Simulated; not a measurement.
An input:

```yaml
crystal:
  lattice:
    - [3.0434470668, 0.0, 0.0]
    - [0.0, 3.0434470668, 0.0]
    - [0.0, 0.0, 3.0434470668]
  atoms:
    - { symbol: Yb, position: [0.0, 0.0, 0.0] }
hamiltonian:
  xc: lda
  pseudopotentials:
    kind: paw
    paw:
      Yb: "pseudopotentials/Yb.paw"
basis:
  ecutwfc: 420
  fft_grid_basis: typed
kpoints:
  mp_grid: { grid: [11, 11, 11], shift: [0, 0, 0] }
magnetization:
  spin_polarized: false
scf:
  occupations: { method: fermi_dirac, width: 0.1 }
  lower_state_search: "off"
output:
  stress: true
  write_density: true
  write_potential: true
  elf: true
  volumetric_format: npy
```

Output

```
Warning: the record states the generating functional pbe (its physics header spells it `PBE`), which answers neither for hamiltonian.xc's functional nor for the lda family's — results may be inconsistent (PPs are generated against a specific XC)
Engine: dft, x86_64-unknown-linux-gnu
Pseudopotentials: kind: paw
Pseudopotential: Yb, paw, valence charge 24, recommended cutoff 420 eV (normal) 
Functional definition: SPW92
  exchange = slater_x
  correlation = pw_c
Crystal: 1 atoms, lattice volume = 28.190 Å³
Basis set: ecut = 420 eV, 515 PW (Γ)
Bands: 16, of which v1, the nominal top of the filled ones, is band 12 counted from 1 (11 counted from 0)
Symmetry: 48 space group operations
Space group: Pm-3m (ITA 221), of the structure as read, at distance tolerance 3.0e-5 Å
k-points: 56 of 1331
Non-local potential: Yb, projectors of the file, l = 0: 3, l = 1: 2, l = 2: 2, l = 3: 3
PAW form: soft (Blöchl's): semilocal exchange-correlation on the pseudo side does not see the compensation charge
PAW frozen core: Yb, regenerated for the run's functional, and the local potential with it (the file was generated under x = pbe(κ = 0.804, μ = 0.2195149727645171), c = pbe(β = 0.06672455060314922))
PAW one-centre angular grid: Yb, 590 points (default); XC on 64 Gauss nodes
Initial density: superposition of atomic densities (neutral atoms: chi_scale 0, normalization atom), corrected by the library's trained network
Initial wavefunctions: pseudopotential atomic-orbital guess
Functional: x = slater, c = lda
SCF iter   1: F=—  HF=-13560.198523 eV  |F-HF|=—  |Δ(HF+E_count)|=         —  Δρ=1.30e-2  dr2=4.31e-2  ethr=1.77e-3  ⟨swp⟩=5.6  Hψ=4967  notcnv=0
SCF iter   2: F=—  HF=-13560.191429 eV  |F-HF|=—  |Δ(HF+E_count)|=   7.09e-3  Δρ=5.98e-3  dr2=1.16e-2  ethr=1.80e-4  ⟨swp⟩=1.9  Hψ=1780  notcnv=0
SCF iter   3: F=—  HF=-13560.189566 eV  |F-HF|=—  |Δ(HF+E_count)|=   1.86e-3  Δρ=1.86e-3  dr2=9.29e-4  ethr=4.82e-5  ⟨swp⟩=1.7  Hψ=1115  notcnv=0
SCF iter   4: F=—  HF=-13560.189468 eV  |F-HF|=—  |Δ(HF+E_count)|=   9.81e-5  Δρ=3.80e-4  dr2=3.91e-5  ethr=3.87e-6  ⟨swp⟩=2.1  Hψ=1392  notcnv=0
SCF iter   5: F=—  HF=-13560.189468 eV  |F-HF|=—  |Δ(HF+E_count)|=   3.26e-7  Δρ=1.28e-4  dr2=4.04e-6  ethr=1.63e-7  ⟨swp⟩=2.5  Hψ=1539  notcnv=0
SCF iter   6: F=—  HF=-13560.189467 eV  |F-HF|=—  |Δ(HF+E_count)|=   4.44e-7  Δρ=2.22e-5  dr2=1.27e-7  ethr=1.68e-8  ⟨swp⟩=1.1  Hψ=928  notcnv=0
SCF iter   7: F=-13560.189467 eV  HF=-13560.189467 eV  |F-HF|=1.52e-8  |Δ(HF+E_count)|=   4.00e-8  Δρ=2.67e-6  dr2=2.07e-9  ethr=4.17e-10  ⟨swp⟩=12.2  Hψ=8259  notcnv=0
SCF 1 converged in 7 iterations: F = -13560.189467 eV  dr2 = 2.07e-9
SCF converged after 7 iterations
Free energy (F): -13560.189467 eV
Harris-Foulkes:  -13560.189467 eV  (|F-HF|=1.52e-8)
Internal energy: -13560.142253 eV  (E = F + TS)
E sigma→0 (E₀):  -13560.165860 eV
Entropy (-TS):   -0.047214 eV (-47.214 meV/atom)
Fermi energy:    13.509545 eV
--- Per-component energies (eV) ---
  E_band       = 64.515047
  E_kinetic    = 360.494636
  E_local      = -5900.985401  (includes V_loc(G=0)·N_el)
  E_nonlocal   = 555.763913
  E_hartree    = 2570.642112
  E_xc         = -163.708294
  E_vxc        = -205.327954  (∫ρ·V_xc dr)
  E_paw        = -7118.341081  (= ΣΔE_a)
  E_vpaw       = 113.281296  (= ΣTr[D̂ρ^β])
  E_aug_tail   = 0.000002  (compensation charges beyond the density's cutoff)
  E_ewald      = -3866.191905
  E_core_change = 2.183765  (= ΣΔE_core)
  E_smearing   = -0.047214  (= −TS)
  E_closure    = -0.000000  (closes the sum)
  Σ components = -13560.189467   (vs F -13560.189467, Δ=0.00e0)
--- Stress (GPa, compression-positive) ---
        1.901436      -0.000000       0.000000
       -0.000000       1.901436       0.000000
        0.000000       0.000000       1.901436
  P = ⅓ Tr σ = 1.9014 GPa (19.014 kbar)
--- Band table (eV; the first three rows and the last of 56) ---
  k-point 0: bands = ["-38.2193", "-10.0886", "-10.0886", "-10.0886", "8.1275", "12.8667", "12.8667", "12.8667", "12.9183", "12.9183", "12.9183", "13.0321", "13.6392", "13.6392", "21.8021", "21.8021"]
  k-point 1: bands = ["-38.2137", "-10.1841", "-10.0806", "-10.0806", "8.3370", "12.8492", "12.8717", "12.8717", "12.8791", "12.9236", "12.9236", "13.0292", "13.7168", "13.8454", "21.2571", "21.2571"]
  k-point 2: bands = ["-38.1985", "-10.4324", "-10.0590", "-10.0590", "8.9121", "12.8132", "12.8219", "12.8821", "12.8821", "12.9428", "12.9428", "13.0215", "13.9209", "14.3165", "20.1997", "20.1997"]
  k-point 55: bands = ["-38.0146", "-10.8682", "-10.8645", "-10.8645", "12.7433", "12.8491", "12.8536", "12.8536", "12.9648", "12.9648", "13.0092", "13.3905", "13.5611", "13.5611", "20.4925", "22.6708"]
```

The run behind this took 0.99 s on 2 threads (processor not recorded). The program was a development build.
